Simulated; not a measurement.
Method: DFT PBE, scalar-relativistic, plane waves, PAW. All cells share a 420 eV cutoff and Γ-centred k meshes spaced at most about 0.3 Å⁻¹ (about 0.25 or finer for metals, 2π included). No spin polarisation.

All energies are static (0 K, no zero-point motion).

Compare these two cells of Ta₂P₃Au, each relaxed at this level.

A.

```
CELL_PARAMETERS angstrom
3.50324 0.00000 0.00000
-1.75162 3.03390 0.00000
0.00000 0.00000 19.71420
ATOMIC_POSITIONS crystal
Ta 0.33333 0.66667 0.42872
Ta 0.66667 0.33333 0.92872
Ta 0.33333 0.66667 0.07128
Ta 0.66667 0.33333 0.57128
P 0.66667 0.33333 0.34630
P 0.33333 0.66667 0.84630
P 0.33333 0.66667 0.65370
P 0.66667 0.33333 0.15370
P 0.00000 0.00000 0.50000
P 0.00000 0.00000 0.00000
Au 0.00000 0.00000 0.75000
Au 0.00000 0.00000 0.25000
```

B.

```
CELL_PARAMETERS angstrom
5.23587 0.00000 0.00000
-2.61793 4.53439 0.00000
0.00000 0.00000 4.16855
ATOMIC_POSITIONS crystal
Ta 0.33333 0.66667 0.00000
Ta 0.66667 0.33333 0.00000
P 0.50000 0.00000 0.50000
P 0.50000 0.50000 0.50000
P 0.00000 0.50000 0.50000
Au 0.00000 0.00000 0.00000
```

**Question.** Which form is favoured at zero pressure, and by what margin per atom?

**Answer.** A is lower, by 98 meV/atom. A has space group P6_3/mmc (No. 194), 17.5 Å³/atom and no gap on its mesh; B has space group P6/mmm (No. 191), 16.5 Å³/atom and no gap. Counting P atoms around Au and Ta (those within 1.25 times the shortest such distance or 1.15 times the sum of covalent radii, 1.27 where that leaves under three; the shortest distance is added where it exceeds 1.18 times the sum of covalent radii), A has Ta 6, Au 6 and B has Ta 6, Au 12 from 3.3 Å. The lower one is the more open, so pressure narrows the difference. In A, around Ta lie 6 P at 2.46–2.59 Å; P on a site of symmetry 3m is surrounded by 3 Ta at 2.59 Å and 3 Au at 2.77 Å; Au is surrounded by 6 P at 2.77 Å; 1 more site not described. In B, Ta has 6 P at 2.57 Å, 3 Ta at 3.02 Å and 3 Au at 3.02 Å; P is surrounded by 4 Ta at 2.57 Å, 4 P at 2.62 Å and 4 Au at 3.35 Å; around Au lie 6 Ta at 3.02 Å and 12 P at 3.35 Å. Both come from invented guesses. The lowest form computed isn't among them: it has space group P-4m2 (No. 115), 16.1 Å³/atom and lies 238 meV/atom below the best shown.

These runs have no spin–orbit coupling, which can matter for Au and Ta. Cells relaxed within their symmetry can be saddle points. Some candidate types were left out of the draw beforehand, so a known form may be missing.
